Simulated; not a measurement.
Ribbons are cut from the relaxed GaAs monolayer (P3m1, bond 2.37 Å, gap on the mesh 1.27 eV); N counts dimer lines (armchair) or zigzag chains, and the edge energy is per length, the mean of both edges over the sheet. Caps count from half an H2 molecule.

All numbers below come from an electronic-structure code, DFT PBEsol, scalar-relativistic, plane waves, PAW.

Cutoff 420 eV, Gaussian smearing of 0.05 eV, energies at zero smearing, symmetry of each start kept, collinear spin where a moment is listed.

| start | atoms | k mesh | edge energy (eV/Å) | period (Å) | gap on the mesh (eV) | highest filled level or Fermi level under vacuum (eV) | size of the moment (μB per cell) |
| --- | --- | --- | --- | --- | --- | --- | --- |
| zigzag, N = 3 with H caps* | 8 | 1×1×14 | 0.041 | 3.895 | 1.66 | 5.11 | - |
| zigzag, N = 3 with H caps, edge spins started opposed* | 8 | 1×1×14 | 0.041 | 3.895 | 1.64 | 5.11 | 0.00 |

A dash: not computed, or not clear enough to read.

* ends far from its start.

Edges run without spin may have a lower magnetic state.

Cost: 2 runs of about 61 core-minutes in all, on Intel Xeon 6975P-C (Granite Rapids) (shared hosts).